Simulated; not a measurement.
**CuP single point**

input.yaml

```yaml
crystal:
  lattice:
    - [0.0, 2.61889881, 2.61889881]
    - [2.61889881, 0.0, 2.61889881]
    - [2.61889881, 2.61889881, 0.0]
  atoms:
    - { symbol: Cu, position: [0.0, 0.0, 0.0], spin: 2.0 }
    - { symbol: P, position: [0.25, 0.25, 0.25] }
kpoints:
  mp_grid: { grid: [8, 8, 8], shift: [0, 0, 0] }
  band_path:
    path:
      - [0.0, 0.0, 0.0]
      - [-0.5, -0.5, 0.0]
      - [-0.375, -0.375, 0.25]
      - [-0.375, 0.0, 0.375]
      - [0.0, 0.0, 0.0]
      - [0.0, 0.0, 0.5]
      - [-0.5, -0.25, 0.25]
      - [-0.5, -0.5, 0.0]
    npoints: 8
magnetization:
  spin_polarized: true
scf:
  occupations: { method: fermi_dirac, width: 0.0157 }
  lower_state_search: "off"
  max_iter: 200
hamiltonian:
  pseudopotentials: { kind: paw }
  xc: r2scan
basis:
  ecutwfc: 500
  fft_grid_basis: typed
output:
  forces: true
  stress: true
  eigenvalues: true
  bader: true
  populations: true
  elf: true
  write_potential: true
  volumetric_format: npy
  dos:
    e_range: [-12, 8]
    de: 0.05
    projected: { site_lists: { Cu: [Cu], P: [P] } }
checkpoint:
  read: saved_state
```

The saved state is an earlier solution for the same cell, perhaps on another mesh. The state carries no moments; the state need not be the lowest.

Output (shortened):

```
Pseudopotentials: kind: paw
Pseudopotential: Cu, paw, valence charge 19, recommended cutoff 500 eV (meta_gga), Cu.paw
Pseudopotential: P, paw, valence charge 5, recommended cutoff 500 eV (meta_gga), P.paw
Functional definition: r2SCAN
  exchange = r2scan_x(k0 = k0, k1 = k1, a1 = a1)
  correlation = r2scan_c
Crystal: 2 atoms, lattice volume = 35.924 Å³
Basis set: ecut = 500 eV, 941 PW (Γ), exchange–correlation on 120×120×120 points (64 copies of the dense FFT grid, shifted against one another)
Bands: 17, of which v1, the nominal top of the filled ones, is band 12 counted from 1 (11 counted from 0)
Symmetry: 24 space group operations
Space group: F-43m (ITA 216), of the structure as read, at distance tolerance 3.3e-5 Å
Magnetic group: BNS 216.74 (UNI 1576), of the structure as read, at distance tolerance 3.3e-5 Å
k-points: 29 of 512 (time reversal used)
Initial density: read from a saved state, or passed on in memory by an earlier SCF of this step, an earlier step, the calling program or the single point that the run made first
Starting moments: Σ|m| = 2 μB on 1 of 2 sites; this step starts from the density that it was given
Functional: x = r2scan, c = r2scan; τ floored in thin density (d = 2e-4 eV/Å³)
Magnetization:  0.0000 μB (12.0000 up, 12.0000 down)
Absolute magnetization: 0.0000 μB (∫|ρ↑−ρ↓|, with the PAW one-centre terms)
Spin contamination: 0.0000 ħ² per cell (⟨S²⟩ above its minimum at these occupations)
Per-site moments (μB) at R_I (Å): [(-6.794e-6, 0.9356), (-2.883e-6, 0.9356)]
Free energy (F): -7389.8636 eV
Harris-Foulkes:  -7389.8636 eV  (|F-HF|=7.94e-10)
Internal energy: -7389.8626 eV  (E = F + TS)
E sigma→0 (E₀):  -7389.8631 eV
Entropy (-TS):   -0.0010 eV (-0.514 meV/atom)
Fermi energy:    8.0251 eV
--- Per-component energies (eV) ---
  E_band       = -545.0914
  E_kinetic    = 366.4199
  E_local      = -5624.0295  (includes V_loc(G=0)·N_el)
  E_nonlocal   = 421.7525
  E_hartree    = 2477.5596
  E_xc         = -141.2557
  E_vxc        = -188.7948  (∫ρ·V_xc dr)
  E_paw        = -2247.7850  (= ΣΔE_a)
  E_vpaw       = -487.6666  (= ΣTr[D̂ρ^β])
  E_aug_tail   = 0.0001  (compensation charges beyond the density's cutoff)
  E_vtau       = 12.1079  (kinetic-family band-sum trace: ∫τ·v_τ [+ j·A + Jᵃ·Aᵃ] dr)
  E_ewald      = -2642.1327
  E_core_change = -0.3920  (= ΣΔE_core)
  E_smearing   = -0.0010  (= −TS)
--- Stress (GPa, compression-positive) ---
       -4.1933       0.0000       0.0000
        0.0000      -4.1933       0.0000
        0.0000       0.0000      -4.1933
  P = ⅓ Tr σ = -4.1933 GPa (-41.933 kbar)
```

Origin: a known structure type with other elements, at an estimated volume, so it need not be a known compound.

The run behind this (2 atoms in its input) took 32 s of wall time on one thread (processor not recorded). The program was a development build.
